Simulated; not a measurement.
## Structure search for ZrAl₃N₄

The calculation used DFT PBE, scalar-relativistic, plane waves, PAW. Settings: cutoff 420 eV, Γ-centred meshes spaced at most about 0.3 Å⁻¹, and about 0.25 Å⁻¹ or finer for metals (2π included), Gaussian smearing. No spin polarisation.

Formation energies are uncorrected and refer to the elements' standard structures at the same level (N₂ as a molecule).

Temperature and zero-point effects are left out. Only the structures computed here compete, so a lower one can exist. A magnetic state wasn't ruled out in cells without spin, among them P4/mmm, I4/mmm, Pm-3m, P-6m2.

Invented guesses were relaxed alike, and ends that match in structure were merged. ΔE counts from the first row. Coordination counts N atoms around Al and Zr (those within 1.25 times the shortest such distance or 1.15 times the sum of covalent radii; a plus sign parts nearer from farther groups; a slash parts the counts of unlike sites). The ends were matched against large subsets of the Crystallography Open Database and the Materials Project, so a missing match doesn't prove that a structure is unreported.

| # | reached from | type and space group | atoms | Å³/atom | coordination | ΔE (meV/atom) | gap on mesh (eV) | in databases |
| --- | --- | --- | --- | --- | --- | --- | --- | --- |
| 1 | Zr and Al ordered on rock salt sites | P4/mmm (No. 123) | 8 | 9.7 | Zr 6, Al 2+4/6 | 0 | 0.00 | no match |
| 2 | Zr and Al ordered on rock salt sites | I4/mmm (No. 139) | 8 | 9.7 | Zr 6, Al 2+4/6 | 88 | 0.00 | no match |
| 3 | Zr and Al ordered on rock salt sites | Pm-3m (No. 221) | 8 | 9.9 | Zr 6, Al 6 | 129 | 0.00 | no match |
| 4 | Zr/Al ordered on a cell of ZrN | P-6m2 (No. 187) | 8 | 9.8 | Zr 6, Al 6 | 297 | 0.00 | no match |

The lowest: Space group P4/mmm (No. 123), tetragonal, a = 3.031 Å, c = 8.488 Å. Zr is surrounded by 4 N at 2.14 Å, 2 N at 2.29 Å, 4 Zr at 3.03 Å and 8 Al at 3.12 Å; Al on a site of symmetry 4mm is surrounded by 1 N at 1.98 Å, 4 N at 2.14 Å, 1 N at 2.26 Å, 8 Al at 2.92–3.03 Å and 4 Zr at 3.12 Å; around Al on a site of symmetry 4/mmm lie 2 N at 1.95 Å and 4 N at 2.14 Å; N on a site of symmetry 4mm is surrounded by 1 Al at 1.95 Å, 4 Al at 2.14 Å and 1 Zr at 2.29 Å; N on a site of symmetry 4/mmm has 2 Al at 1.98 Å and 4 Al at 2.14 Å; 1 more site not described. Its energy over the elements is −1.09 eV/atom. A negative formation energy is needed for stability but isn't enough: competing phases decide. An observed structure of this formula, if there is one, may be missing.

```yaml
crystal:
  lattice:
    - [3.03129, 0.00000, 0.00000]
    - [0.00000, 3.03129, 0.00000]
    - [0.00000, 0.00000, 8.48839]
  atoms:
    - { symbol: Zr, position: [0.00000, 0.00000, 0.00000] }
    - { symbol: Al, position: [0.50000, 0.50000, 0.26681] }
    - { symbol: Al, position: [0.00000, 0.00000, 0.50000] }
    - { symbol: Al, position: [0.50000, 0.50000, 0.73319] }
    - { symbol: N, position: [0.00000, 0.00000, 0.26971] }
    - { symbol: N, position: [0.50000, 0.50000, 0.50000] }
    - { symbol: N, position: [0.00000, 0.00000, 0.73029] }
    - { symbol: N, position: [0.50000, 0.50000, 0.00000] }
```

The second: Space group I4/mmm (No. 139), tetragonal, a = 4.320 Å, c = 8.356 Å. Zr has 6 N at 2.16–2.24 Å and 12 Al at 3.00–3.05 Å; Al on a site of symmetry 4/mmm has 2 N at 1.94 Å, 4 N at 2.16 Å, 8 Al at 3.00 Å and 4 Zr at 3.05 Å; Al on a site of symmetry -4m2 has 6 N at 2.09–2.17 Å, 4 Zr at 3.00 Å and 8 Al at 3.00–3.05 Å; N on a site of symmetry 4mm has 1 Al at 1.94 Å, 4 Al at 2.17 Å and 1 Zr at 2.24 Å; 1 more site not described. Counting N atoms around Al and Zr, the first and the second both have Zr 6, Al 2+4/6. Cells relaxed within their symmetry can be saddle points. Some structure types and database cells were kept out of the candidates from the start, so a known form may be missing.
